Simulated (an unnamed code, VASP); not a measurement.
# Ru (zigzag Ru chain, bond 2.672 A): VASP beside the unnamed code

Wanted: the spread between two codes on one cell, functional and k mesh.

Main program and level: unnamed code; plane waves, with VASP 6.6.1 beside it; single point at PBEsol, DFT+U.

### Step 1. Starting point

The cell holds 4 atoms: 4 Ru. Cell: a = 12.000 Å, b = 12.000 Å, c = 6.413 Å, α = 90.0°, β = 90.0°, γ = 90.0°. It derives from Ru (zigzag Ru chain, bond 2.672 A), repeated 1×1×2. As first built, before any earlier steps moved the atoms (in the runner's words): model lattice. Vacuum lies along a and b. The structure's axis is c.

Coordinates:

```cif
data_structure
_symmetry_space_group_name_H-M 'P 1'
_symmetry_Int_Tables_number 1
_cell_length_a 12.0000
_cell_length_b 12.0000
_cell_length_c 6.4128
_cell_angle_alpha 90.000
_cell_angle_beta 90.000
_cell_angle_gamma 90.000
_cell_volume 923.44
loop_
_atom_site_label
_atom_site_type_symbol
_atom_site_fract_x
_atom_site_fract_y
_atom_site_fract_z
_atom_site_occupancy
Ru1 Ru 0.41093 0.50000 0.00000 1
Ru2 Ru 0.41093 0.50000 0.50000 1
Ru3 Ru 0.58907 0.50000 0.25000 1
Ru4 Ru 0.58907 0.50000 0.75000 1
```

### Step 2. The unnamed code: single point, PBEsol, DFT+U

The unnamed code runs on its default PAW (the set named soft_2) files.

A single point gives forces, pressure and levels at one fixed geometry, so differences don't come from the geometry; what else differs is listed under the comparison.

input.yaml reads:

```yaml
crystal:
  lattice:
    - [12.0, 0.0, 0.0]
    - [0.0, 12.0, 0.0]
    - [0.0, 0.0, 6.4128]
  atoms:
    - { symbol: Ru, position: [0.4109333333, 0.5, 0.0], spin: 1.0 }
    - { symbol: Ru, position: [0.4109333333, 0.5, 0.5], spin: 1.0 }
    - { symbol: Ru, position: [0.5890666667, 0.5, 0.25], spin: 1.0 }
    - { symbol: Ru, position: [0.5890666667, 0.5, 0.75], spin: -1.0 }
hamiltonian:
  xc: pbesol
  pseudopotentials: { kind: paw }
  hubbard: { sites: [{ species: Ru, l: d, u_eff: 2.0 }] }
magnetization:
  spin_polarized: true
kpoints:
  mp_grid: { grid: [1, 1, 7] }
scf:
  occupations: { method: methfessel_paxton, width: 0.05 }
  n_extra_bands: 9
output:
  forces: true
  eigenvalues: true
```

Command:

```console
$ dft run input.yaml --threads 2 --pin off --max-ram 4608MiB --backend cpu --events-out ev --progress --plain --runs-dir out
```

Numbers of over 12 decimals in the logs are rounded to 6 here.

The program printed:

```text
Ru: projections on atomic orbitals take those of the free atom [Ar 3d10] 4s2 4p6 4d7 5s1, of charge +0.00 (hamiltonian.pseudopotentials.projection_atoms); the dataset's partial waves leave at most 8.1e-6 of an orbital's norm unspanned inside its sphere
scf.n_extra_bands = 9 over 32 filled bands (N_el = 64.0): the run solves 41 bands
Engine: dft, aarch64-unknown-linux-gnu
Pseudopotentials: kind: paw
Pseudopotential: Ru, paw, valence charge 16, recommended cutoff 420 eV (normal), Ru.paw
Functional definition: PBEsol
  exchange = pbesol_x
  correlation = pbesol_c
Crystal: 4 atoms, lattice volume = 923.443 Å³
Basis set: ecut = 420 eV, 18069 PW (Γ), exchange–correlation on 162×162×90 points (8 copies of the dense FFT grid, shifted against one another)
Bands: 41, of which v1, the nominal top of the filled ones, is band 32 counted from 1 (31 counted from 0)
Symmetry: 4 space group operations
Space group: Pmm2 (ITA 25), of the structure as read, at distance tolerance 9.7e-5 Å
Magnetic group: BNS 25.57 (UNI 155), of the structure as read, at distance tolerance 9.7e-5 Å
k-points: 4 of 7
Non-local potential: Ru, projectors of the file, l = 0: 3, l = 1: 2, l = 2: 2, l = 3: 1
PAW form: soft (Blöchl's): semilocal exchange-correlation on the pseudo side does not see the compensation charge
PAW frozen core: Ru, regenerated for the run's functional, and the local potential with it (the file was generated under x = pbe(κ = 0.804, μ = 0.219515), c = pbe(β = 0.066725))
PAW one-centre angular grid: Ru, 590 points (default); XC on 64 Gauss nodes
Initial density: superposition of atomic densities (neutral atoms: chi_scale 0, normalization atom)
Starting moments: Σ|m| = 4 μB on 4 of 4 sites
Initial wavefunctions: pseudopotential atomic-orbital guess
Functional: x = pbesol(κ = 0.804, μ = 0.123457), c = pbesol(β = 0.046)
SCF iter   1: F=—  HF=-23240.765518 eV  |F-HF|=—  |Δ(HF+E_count)|=         —  Δρ=1.49e-2 (↑1.44e-2 ↓1.49e-2)  dr2=6.87e0  dr2_m=1.15e0  M=3.091 μB ∫|m|=6.825 μB  β_m=1.00  ethr=3.10e-3  ⟨swp⟩=10.0  Hψ=1435  notcnv=0
preconditioner: auto → none  [metal: Δε(μ)=0.011 eV  Ē_g=2.777 eV  σ=0.050 eV  W_gap=0.13  n_scr=78 (ndim 8)  ℏωp=6.9 eV  f_vac=0.778  D(μ)=26.92/eV (n_scr^D=192)  sad-step TF]
SCF iter   2: F=—  HF=-23240.728509 eV  |F-HF|=—  |Δ(HF+E_count)|=   3.70e-2  Δρ=9.15e-3 (↑7.14e-3 ↓9.15e-3)  dr2=3.82e0  dr2_m=2.17e-1  M=3.842 μB ∫|m|=8.114 μB  β_m=1.00  ethr=3.10e-3  ⟨swp⟩=2.1  Hψ=576  notcnv=0  defer=14
SCF iter   3: F=—  HF=-23241.980133 eV  |F-HF|=—  |Δ(HF+E_count)|=    1.25e0  Δρ=2.50e-2 (↑2.24e-2 ↓2.50e-2)  dr2=3.43e1  dr2_m=1.78e0  M=2.033 μB ∫|m|=9.485 μB  β_m=0.30  ethr=3.10e-3  ⟨swp⟩=3.0  Hψ=546  notcnv=0  defer=14
SCF iter   4: F=—  HF=-23240.737654 eV  |F-HF|=—  |Δ(HF+E_count)|=    1.24e0  Δρ=7.22e-3 (↑7.22e-3 ↓5.73e-3)  dr2=8.48e-1  dr2_m=1.92e-1  M=3.712 μB ∫|m|=9.569 μB  β_m=1.00  ethr=3.10e-3  ⟨swp⟩=3.0  Hψ=596  notcnv=0  defer=15
SCF iter   5: F=—  HF=-23241.359441 eV  |F-HF|=—  |Δ(HF+E_count)|=   6.22e-1  Δρ=1.40e-2 (↑5.94e-3 ↓1.40e-2)  dr2=5.51e0  dr2_m=4.48e-1  M=4.076 μB ∫|m|=10.176 μB  β_m=0.30  ethr=1.33e-3  ⟨swp⟩=2.4  Hψ=491  notcnv=0  defer=15
SCF iter   6: F=—  HF=-23241.732184 eV  |F-HF|=—  |Δ(HF+E_count)|=   3.73e-1  Δρ=7.77e-3 (↑6.17e-3 ↓7.77e-3)  dr2=1.24e0  dr2_m=1.80e-1  M=4.674 μB ∫|m|=10.141 μB  β_m=0.30  ethr=1.33e-3  ⟨swp⟩=2.1  Hψ=475  notcnv=0  defer=15
SCF iter   7: F=—  HF=-23241.969678 eV  |F-HF|=—  |Δ(HF+E_count)|=   2.37e-1  Δρ=5.84e-3 (↑3.81e-3 ↓5.84e-3)  dr2=1.12e0  dr2_m=9.97e-2  M=4.633 μB ∫|m|=10.231 μB  β_m=0.30  ethr=1.33e-3  ⟨swp⟩=2.2  Hψ=518  notcnv=0  defer=15
SCF iter   8: F=—  HF=-23242.102872 eV  |F-HF|=—  |Δ(HF+E_count)|=   1.33e-1  Δρ=5.33e-3 (↑2.83e-3 ↓5.33e-3)  dr2=3.61e-1  dr2_m=9.19e-2  M=4.571 μB ∫|m|=10.299 μB  β_m=1.00  ethr=1.33e-3  ⟨swp⟩=2.0  Hψ=409  notcnv=0  defer=15
SCF iter   9: F=—  HF=-23242.245612 eV  |F-HF|=—  |Δ(HF+E_count)|=   1.43e-1  Δρ=2.90e-3 (↑1.20e-3 ↓2.90e-3)  dr2=3.10e-2  dr2_m=2.16e-2  M=4.572 μB ∫|m|=10.399 μB  β_m=0.30  ethr=5.64e-4  ⟨swp⟩=2.5  Hψ=464  notcnv=0  defer=14
SCF iter  10: F=—  HF=-23242.362852 eV  |F-HF|=—  |Δ(HF+E_count)|=   1.17e-1  Δρ=3.45e-3 (↑1.30e-3 ↓3.45e-3)  dr2=1.46e-1  dr2_m=4.38e-2  M=4.578 μB ∫|m|=10.433 μB  β_m=0.30  ethr=4.85e-5  ⟨swp⟩=2.1  Hψ=614  notcnv=0  defer=14
[...]
spin-set hold released at iteration 17 (site moments' squared step at or under half its running peak, from the soft ceiling on): the magnetisation degrees of freedom join the quasi-Newton model from the next iteration; the mixer history was flushed
[...]
iteration 44: the input's own smearing fills from here on; a Gaussian of 0.05 eV has filled iterations ahead of it
[...]
SCF iter  50: F=—  HF=-23242.750697 eV  |F-HF|=—  |Δ(HF+E_count)|=   3.84e-4  S|Δr|=    0.00e0  Δρ=5.00e-5 (↑1.01e-5 ↓5.00e-5)  dr2=6.12e-6  dr2_m=6.37e-6  M=5.143 μB ∫|m|=10.845 μB  β_m=0.54  ethr=3.74e-8  ⟨swp⟩=3.0  Hψ=676  notcnv=0  defer=12
SCF iter  51: F=—  HF=-23242.750762 eV  |F-HF|=—  |Δ(HF+E_count)|=   6.45e-5  S|Δr|=    0.00e0  Δρ=3.18e-5 (↑1.04e-5 ↓3.18e-5)  dr2=4.31e-6  dr2_m=3.13e-6  M=5.143 μB ∫|m|=10.842 μB  β_m=0.77  ethr=9.56e-9  ⟨swp⟩=3.0  Hψ=683  notcnv=0  defer=12
SCF iter  52: F=—  HF=-23242.750775 eV  |F-HF|=—  |Δ(HF+E_count)|=   1.32e-5  S|Δr|=    0.00e0  Δρ=2.46e-5 (↑9.83e-6 ↓2.46e-5)  dr2=6.20e-6  dr2_m=1.48e-6  M=5.143 μB ∫|m|=10.843 μB  β_m=0.89  ethr=6.74e-9  ⟨swp⟩=2.0  Hψ=546  notcnv=0  defer=14
SCF iter  53: F=—  HF=-23242.750794 eV  |F-HF|=—  |Δ(HF+E_count)|=   1.85e-5  S|Δr|=    0.00e0  Δρ=2.88e-5 (↑2.88e-5 ↓2.40e-5)  dr2=4.16e-5  dr2_m=8.14e-7  M=5.143 μB ∫|m|=10.844 μB  β_m=0.65  ethr=6.74e-9  ⟨swp⟩=3.0  Hψ=626  notcnv=0  defer=14  recentre
SCF iter  54: F=—  HF=-23242.750792 eV  |F-HF|=—  |Δ(HF+E_count)|=   1.85e-6  S|Δr|=    0.00e0  Δρ=1.17e-5 (↑1.06e-5 ↓1.17e-5)  dr2=5.74e-6  dr2_m=3.13e-7  M=5.143 μB ∫|m|=10.843 μB  β_m=0.58  ethr=6.74e-9  ⟨swp⟩=2.5  Hψ=575  notcnv=0  defer=14
SCF iter  55: F=—  HF=-23242.750792 eV  |F-HF|=—  |Δ(HF+E_count)|=   2.92e-7  S|Δr|=    0.00e0  Δρ=1.06e-5 (↑5.85e-6 ↓1.06e-5)  dr2=2.75e-6  dr2_m=2.22e-7  M=5.143 μB ∫|m|=10.843 μB  β_m=0.53  ethr=6.74e-9  ⟨swp⟩=2.0  Hψ=495  notcnv=0  defer=14
SCF iter  56: F=—  HF=-23242.750793 eV  |F-HF|=—  |Δ(HF+E_count)|=   5.27e-7  S|Δr|=    0.00e0  Δρ=1.45e-5 (↑4.43e-6 ↓1.45e-5)  dr2=7.99e-6  dr2_m=3.10e-7  M=5.143 μB ∫|m|=10.843 μB  β_m=0.40  ethr=4.29e-9  ⟨swp⟩=2.0  Hψ=436  notcnv=0  defer=14  recentre
SCF iter  57: F=—  HF=-23242.750792 eV  |F-HF|=—  |Δ(HF+E_count)|=   3.00e-7  S|Δr|=    0.00e0  Δρ=6.82e-6 (↑2.45e-6 ↓6.82e-6)  dr2=8.56e-7  dr2_m=1.02e-7  M=5.143 μB ∫|m|=10.843 μB  β_m=0.51  ethr=4.29e-9  ⟨swp⟩=2.0  Hψ=417  notcnv=0  defer=14
SCF iter  58: F=—  HF=-23242.750793 eV  |F-HF|=—  |Δ(HF+E_count)|=   3.48e-7  S|Δr|=    0.00e0  Δρ=2.84e-6 (↑1.00e-6 ↓2.84e-6)  dr2=1.03e-7  dr2_m=2.23e-8  M=5.143 μB ∫|m|=10.843 μB  β_m=0.53  ethr=1.34e-9  ⟨swp⟩=2.0  Hψ=463  notcnv=0  defer=14
SCF iter  59: F=-23242.750793 eV  HF=-23242.750793 eV  |F-HF|=6.08e-9  |Δ(HF+E_count)|=   8.71e-8  S|Δr|=    0.00e0  Δρ=1.69e-6 (↑7.04e-7 ↓1.69e-6)  dr2=2.10e-8  dr2_m=8.70e-9  M=5.143 μB ∫|m|=10.843 μB  ethr=1.56e-10  ⟨swp⟩=13.1  Hψ=1491  notcnv=0
SCF 1 converged in 59 iterations: F = -23242.750793 eV  dr2 = 2.10e-8
  greatest PAW one-centre occupation: 1.002 electrons in one spin orbital (limit 2), on the Ru atom at site 2 (counted from 0), in its partial waves of l = 0
this state was not tested for a lower state beside it, because cold or Methfessel-Paxton smearing, or corrected tetrahedra, fill the levels in a way that the test cannot read (fill_not_monotonic; see scf.lower_state_search)
SCF converged after 59 iterations
Magnetization: 5.1429 μB (34.5714 up, 29.4286 down)
Absolute magnetization: 10.8421 μB (∫|ρ↑−ρ↓|, with the PAW one-centre terms)
Spin contamination: 2.8532 ħ² per cell (⟨S²⟩ above its minimum at these occupations)
Per-site moments (μB) at R_I (Å): [(2.190575, 1.102200), (2.190575, 1.102200000264), (2.134212, 1.102200), (-2.271756, 1.102200000264)]
Free energy (F): -23242.750793 eV
Harris-Foulkes:  -23242.750793 eV  (|F-HF|=6.08e-9)
Internal energy: -23242.748778 eV  (E = F + TS)
E sigma→0 (E₀):  -23242.750289 eV
Entropy (-TS):   -0.002014 eV (-0.504 meV/atom)
Fermi energy:    -2.442099 eV
--- Per-component energies (eV) ---
  E_band       = -1806.037720
  E_kinetic    = 2047.419437
  E_local      = -24440.426236  (includes V_loc(G=0)·N_el)
  E_nonlocal   = 1409.098729
  E_hartree    = 10516.960222
  E_xc         = -735.898445
  E_vxc        = -924.803750  (∫ρ·V_xc dr)
  E_hubbard    = 2.929099  (on-site DFT+U / exact-exchange correction)
  E_vhub       = -22.642761  (the Hubbard potential's part of the band-sum identity)
  E_paw        = -13610.781508  (= ΣΔE_a)
  E_vpaw       = -908.593193  (= ΣTr[D̂ρ^β])
  E_aug_tail   = -0.000806  (compensation charges beyond the density's cutoff)
  E_ewald      = 1566.937546
  E_core_change = 1.013184  (= ΣΔE_core)
  E_smearing   = -0.002014  (= −TS)
  E_closure    = -0.000000  (closes the sum)
  Σ components = -23242.750793   (vs F -23242.750793, Δ=0.00e0)
--- Forces (eV/Å), atoms counted from 1 ---
  atom   1  Ru     1.62395968    -0.00000000     0.83663121
  atom   2  Ru     1.62395968     0.00000000    -0.83663121
  atom   3  Ru    -2.34027005     0.00000000     0.00000000
  atom   4  Ru    -0.90768964     0.00000000     0.00000000
  max |Σ_I F_I| component: 4.03e-5 eV/Å
--- Band table (eV; the first three rows and the last of 8) ---
  k-point 0 ↑: bands = [... 28 lower, -4.2443, -4.1606, -3.9681, -3.6621, -3.4394, -3.3388, -2.2244, -1.4147, ... 5 higher]
  k-point 1 ↑: bands = [... 28 lower, -4.2580, -4.1254, -3.9807, -3.8419, -3.4211, -3.2691, -2.1428, -1.7126, ... 5 higher]
  k-point 2 ↑: bands = [... 28 lower, -4.2302, -4.1092, -4.0990, -4.0062, -3.4279, -3.2048, -2.6090, -1.9831, ... 5 higher]
  k-point 3 ↓: bands = [... 28 lower, -3.0559, -2.8494, -1.9420, -1.7075, -1.4404, -1.2492, -1.1693, -1.0102, ... 5 higher]
Occupation matrices written to <dir>
```

Wall time 2.6 min (2 threads of Arm Neoverse N1, shared host); peak memory 1.1 GiB; 5.1 min of CPU time.

(Continued in part 2 of 2.)

[Lines on the potential files, build, host, timing and source positions are cut from VASP's logs without a mark.]

[Logs are printed without paths, hosts, clocks, repeated set-up lines and the standing remarks that a program may print on its own settings, such as how far it seeks lower states.]

[Hosts, paths, dates, database ids (printed as entryN), source tags and the programs' standing remarks are cut or masked in the printed files.]
